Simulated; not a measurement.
## Structures of GaS$_{3}$: which is lowest?

Plane-wave DFT with scalar-relativistic PAW potentials, cutoff 420 eV, Γ-centred meshes chosen by cell and gap, Gaussian smearing with energies taken to zero width. Every cell was relaxed (cell and atoms) in a run of its own, within the symmetry of its start. Functional: PBE.

Relaxed structures (starts from databases or built by putting these elements on another compound's sites):
A. P4/mmm, 4 atoms in the computed cell, a = 4.543 Å, c = 3.227 Å; sites (symmetry × multiplicity) Ga 4/mmm × 1, S 4/mmm × 1 + mmm. × 2; start: built
B. P6_3/mmc, 8 atoms in the computed cell, a = 7.133 Å, c = 3.360 Å; sites (symmetry × multiplicity) Ga -6m2 × 2, S mm2 × 6; start: built
C. R-3c, 8 atoms in the computed cell, a = 5.217 Å, c = 19.356 Å; sites (symmetry × multiplicity) Ga -3. × 6, S .2 × 18; start: built

Task: Rank them by energy. Could pressure change the order?

Result:
```csv
structure,group,E − E(lowest) (meV/atom),V (Å³/atom),gap on mesh (eV)
C,R-3c,0.0,19.01,0.00
B,P6_3/mmc,89,18.51,0.00
A,P4/mmm,346,16.65,0.00
```

C is lowest, 89 meV/atom under B. A is denser by 2.36 Å³/atom, so pressure favours it: ΔE/ΔV, with ΔE in eV and 1 eV/Å³ = 160.2 GPa, gives about 24 GPa for equal enthalpy if both cells were rigid; at such pressures compression changes ΔV much, so this is a scale only. Other structures may lie lower than all of these, and vibrations aren't counted.

Spin polarisation was left out, and a magnetic state may lie lower.

Cost: 3 timed runs behind this (PBE cell relaxation; inputs of 4 to 8 atoms) needed 41 s to 11 min of wall time each, on one thread of AMD EPYC (Zen 3) or Arm Neoverse V2. Launch command: `dft run input.yaml --threads 1 --pin off --max-ram 2560MiB --backend cpu --events-out ev --progress --plain --runs-dir out`. The hosts were shared, so the times are rough. The program was a development build.
